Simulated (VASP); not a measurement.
# Fe in VASP: further runs, part 2 of 4

VASP 6.6.1. The steps go on from the part before.

### Step 3. Work function, LDA, collinear spin, ferromagnetic start

Input file INCAR:

```
SYSTEM = Fe
ALGO = Fast
EDIFF = 1E-6
ENCUT = 520
GGA = CA
ISIF = 2
ISMEAR = 0
ISPIN = 2
LASPH = .TRUE.
LCHARG = .TRUE.
LELF = .TRUE.
LMAXMIX = 4
LORBIT = 11
LREAL = .FALSE.
LVACPOTAV = .TRUE.
LVHAR = .TRUE.
LWAVE = .FALSE.
MAGMOM = 3 3 3 3 3 3 3
NELM = 100
PREC = Accurate
SIGMA = 0.1
```

Input file KPOINTS:

```
k-points
0
G
  12 12 1
  0 0 0
```

Input file POSCAR:

```
Fe
1.0
    2.8670000000      0.0000000000      0.0000000000
    1.4335000000      2.0272751417      0.0000000000
    0.0000000000      0.0000000000     26.1636508500
Fe
7
Direct
    0.0000000000      0.0000000000      0.2675467594
    0.5000000000      0.0000000000      0.3450311730
    0.0000000000      0.0000000000      0.4225155865
    0.5000000000      0.0000000000      0.5000000000
    0.0000000000      0.0000000000      0.5774844135
    0.5000000000      0.0000000000      0.6549688270
    0.0000000000      0.0000000000      0.7324532406
```

Potentials or basis: VASP PAW LDA potentials, release 64 (Fe).

The run is started by

```console
cat potpaw_LDA.64/Fe/POTCAR > POTCAR
mpirun -np 1 vasp_std > vasp.out
```

OUTCAR:

```text
SYSTEM = Fe
   EDIFF = 1E-6
   ENCUT = 520
   GGA = CA
   ISIF = 2
   ISMEAR = 0
   ISPIN = 2
   LASPH = .TRUE.
   LORBIT = 11
   LREAL = .FALSE.
   NELM = 100
   PREC = Accurate

 ion  position               nearest neighbor table
   1  0.000  0.000  0.268-   2 2.48   2 2.48   2 2.87   2 2.87
   2  0.500  0.000  0.345-   3 2.48   3 2.48   1 2.48   1 2.48   3 2.87   3 2.87   1 2.87   1 2.87

   3  0.000  0.000  0.423-   2 2.48   2 2.48   4 2.48   4 2.48   2 2.87   2 2.87   4 2.87   4 2.87

   4  0.500  0.000  0.500-   3 2.48   5 2.48   3 2.48   5 2.48   3 2.87   5 2.87   3 2.87   5 2.87

   5  0.000  0.000  0.577-   6 2.48   6 2.48   4 2.48   4 2.48   6 2.87   6 2.87   4 2.87   4 2.87

   6  0.500  0.000  0.655-   5 2.48   5 2.48   7 2.48   7 2.48   5 2.87   5 2.87   7 2.87   7 2.87

   7  0.000  0.000  0.732-   6 2.48   6 2.48   6 2.87   6 2.87

  LATTYP: Found a base centered orthorhombic cell.
 ALAT       =     2.8670000000
 B/A-ratio  =     1.4142135624
 C/A-ratio  =     9.1257938089

  Lattice vectors:

 A1 = (   1.4335000000,  -2.0272751417,   0.0000000000)
 A2 = (   1.4335000000,   2.0272751417,   0.0000000000)
 A3 = (   0.0000000000,   0.0000000000,  26.1636508500)

Analysis of symmetry for initial positions (statically):
=====================================================================
 Subroutine PRICEL returns:
 Original cell was already a primitive cell.

 Routine SETGRP: Setting up the symmetry group for a
 base centered orthorhombic supercell.

 Subroutine GETGRP returns: Found  8 space group operations
 (whereof  8 operations were pure point group operations)
 out of a pool of  8 trial point group operations.

The static configuration has the point symmetry D_2h.

Analysis of symmetry for dynamics (positions and initial velocities):
=====================================================================
 Subroutine PRICEL returns:
 Original cell was already a primitive cell.

 Routine SETGRP: Setting up the symmetry group for a
 base centered orthorhombic supercell.

 Subroutine GETGRP returns: Found  8 space group operations
 (whereof  8 operations were pure point group operations)
 out of a pool of  8 trial point group operations.

The dynamic configuration has the point symmetry D_2h.

Analysis of structural, dynamic, and magnetic symmetry:
=====================================================================
 Subroutine PRICEL returns:
 Original cell was already a primitive cell.

 Routine SETGRP: Setting up the symmetry group for a
 base centered orthorhombic supercell.

 Subroutine GETGRP returns: Found  8 space group operations
 (whereof  8 operations were pure point group operations)
 out of a pool of  8 trial point group operations.

The overall configuration has the point symmetry D_2h.

 Subroutine INISYM returns: Found  8 space group operations
 (whereof  8 operations are pure point group operations),
 and found     1 'primitive' translations

----------------------------------------------------------------------------------------

                                     Primitive cell

[... 108 lines left out ...]
   POTIM  = 0.5000    time-step for ionic-motion
   TEBEG  =    0.0;   TEEND  =   0.0 temperature during run
   PSTRESS=    0.0 pullay stress
   NELECT =      56.0000    total number of electrons
   NUPDOWN=      -1.0000    fix difference up-down
   EMIN   =  10.00;   EMAX   =-10.00  energy-range for DOS
   EFERMI =   0.00;   METHOD = LEGACY
   ISMEAR =     0;   SIGMA  =   0.10  broadening in eV -4-tet -1-fermi 0-gaus
   EFERMI_NEDOS =   21; number of points for ismear=-14 and -15
   IALGO  =     68    algorithm
   IMIX   =      4    mixing-type and parameters
     AMIX     =   0.40;   BMIX     =  1.00
     AMIX_MAG =   1.60;   BMIX_MAG =  1.00
  volume/ion in A,a.u.               =      21.72       146.60
  Fermi-wavevector in a.u.,A,eV,Ry     =   1.173432  2.217465 18.734442  1.376943
  Thomas-Fermi vector in A             =   2.309845
   LORBIT       =     11    0 simple, 1 ext, 2 COOP (PROOUT), +10 PAW based schemes
   GGA     = CA    functional components
   LHFCALC =     F    Hartree Fock is set to
   AEXX    =    0.0000 exact exchange contribution
   IVDW    =     0    specifies the selected vdW correction
   LEPSILON=     F    determine dielectric tensor
   LRPA    =     F    only Hartree local field effects (RPA)
 spin polarized calculation
 RMM-DIIS sequential band-by-band and
 Gauss-broadening in eV      SIGMA  =   0.10
  energy-cutoff  :      520.00
  volume of cell :      152.07
 maximum number of plane-waves:      4155
 NGX is ok and might be reduce to    24
   NGX = 11   NGY =  9   NGZ = 97

 number of electron      55.9999991 magnetization      16.1478133

 Free energy of the ion-electron system (eV)
  ---------------------------------------------------
  ext. energy  EPLUGINS =         0.00000000
  ---------------------------------------------------
  free energy    TOTEN  =       -61.54302117 eV

  energy without entropy =      -61.50122016  energy(sigma->0) =      -61.52212067

 E-fermi :   0.6514     XC(G=0):  -7.9620

 val. band max:        0.6510889018   @ k =  -0.3333   0.2500   0.0000
 cond. band min:       0.6531763765   @ k =   0.0000   0.0833   0.0000
 fundamental gap:      0.0020874747
 Fermi energy:         0.6514218153

 spin component 1

 k-point     1 :       0.0000    0.0000    0.0000
  band No.  band energies     occupation
      1      -7.4859      1.00000
      2      -7.0071      1.00000
      3      -6.2247      1.00000
      4      -5.2957      1.00000
      5      -4.5131      1.00000
      6      -4.1567      1.00000
[... 1021 lines left out ...]
     39       3.0267      0.00000
     40       3.6044      0.00000

 [... further k-points ...]

 spin component 2

 k-point     1 :       0.0000    0.0000    0.0000
  band No.  band energies     occupation
      1      -7.1093      1.00000
      2      -6.6052      1.00000
      3      -5.7969      1.00000
      4      -4.7940      1.00000
      5      -3.7977      1.00000
      6      -3.1117      1.00000
[... 1021 lines left out ...]
     39       4.3748      0.00000
     40       4.7464      0.00000

 [... further k-points ...]

 [bands above 40 left out]

------------------------ aborting loop because EDIFF is reached ----------------------------------------

  FORCE on cell =-STRESS in cart. coord.  units (eV):
  Direction    XX          YY          ZZ          XY          YZ          ZX
  --------------------------------------------------------------------------------------
  -------------------------------------------------------------------------------------
  Total      -13.3071810    -12.6715912    -10.7070031      0.0000000      0.0000000      0.0000000
  in kB     -140.2031960   -133.5066816   -112.8079680      0.0000000      0.0000000      0.0000000
  external PRESSURE =    -128.8392819 kB  Pullay stress =       0.0000000 kB

 VOLUME and BASIS-vectors are now :
 -----------------------------------------------------------------------------
  energy-cutoff  :      520.00
  volume of cell :      152.07
      direct lattice vectors                 reciprocal lattice vectors
     2.867000000  0.000000000  0.000000000     0.348796652 -0.246636478  0.000000000
     1.433500000  2.027275142  0.000000000     0.000000000  0.493272955  0.000000000
     0.000000000  0.000000000 26.163650850     0.000000000  0.000000000  0.038220966

 POSITION                                       TOTAL-FORCE (eV/Angst)
 -----------------------------------------------------------------------------------
      0.00000      0.00000      7.00000        -0.000000      0.000000      0.929891
      1.43350      0.00000      9.02728        -0.000000      0.000000     -0.119417
      0.00000      0.00000     11.05455         0.000000      0.000000      0.092538
      1.43350      0.00000     13.08183         0.000000      0.000000      0.000000
      0.00000      0.00000     15.10910        -0.000000     -0.000000     -0.092538
      1.43350      0.00000     17.13638        -0.000000      0.000000      0.119417
      0.00000      0.00000     19.16365         0.000000     -0.000000     -0.929891
 -----------------------------------------------------------------------------------
    total drift:                                0.000000      0.000000     -0.000000

  FREE ENERGIE OF THE ION-ELECTRON SYSTEM (eV)
  ---------------------------------------------------
  free  energy   TOTEN  =       -61.5430211718 eV

  energy  without entropy=      -61.5012201593  energy(sigma->0) =      -61.52212067

 total charge

# of ion       s       p       d       tot
------------------------------------------
    1        0.466   0.371   6.216   7.053
    2        0.471   0.496   6.241   7.208
    3        0.473   0.503   6.230   7.206
    4        0.473   0.506   6.226   7.205
    5        0.473   0.503   6.230   7.206
    6        0.471   0.496   6.241   7.208
    7        0.466   0.371   6.216   7.053
--------------------------------------------------
tot          3.291   3.246  43.601  50.139

 magnetization (x)

# of ion       s       p       d       tot
------------------------------------------
    1       -0.004  -0.005   2.480   2.471
    2       -0.012  -0.034   2.301   2.255
    3       -0.011  -0.036   2.208   2.161
    4       -0.011  -0.038   2.183   2.135
    5       -0.011  -0.036   2.208   2.161
    6       -0.012  -0.034   2.301   2.255
    7       -0.004  -0.005   2.480   2.471
--------------------------------------------------
tot         -0.066  -0.187  16.162  15.909
```

It took 25 min on 1 thread of Intel Xeon Platinum 8488C (Sapphire Rapids), shared host; peak memory 0.47 GiB.

What came out:

- Free energy: -61.5430 eV
- Largest force: 0.930 eV/Å
- Band gap on the k mesh: none (metal or under the smearing width)
- Net moment: 16.15 μB per cell
- Site moments: Fe +2.47, +2.25, +2.16, +2.13 μB
- Valence electrons inside the program's atomic spheres: Fe 7.05, 7.21

Forces in eV/Å, atoms in the order of the input:
```
Fe   0.000  0.000  0.930
Fe   0.000  0.000 -0.119
Fe   0.000  0.000  0.093
Fe   0.000  0.000  0.000
Fe   0.000  0.000 -0.093
Fe   0.000  0.000  0.119
Fe   0.000  0.000 -0.930
```

[end of part 2 of 4]
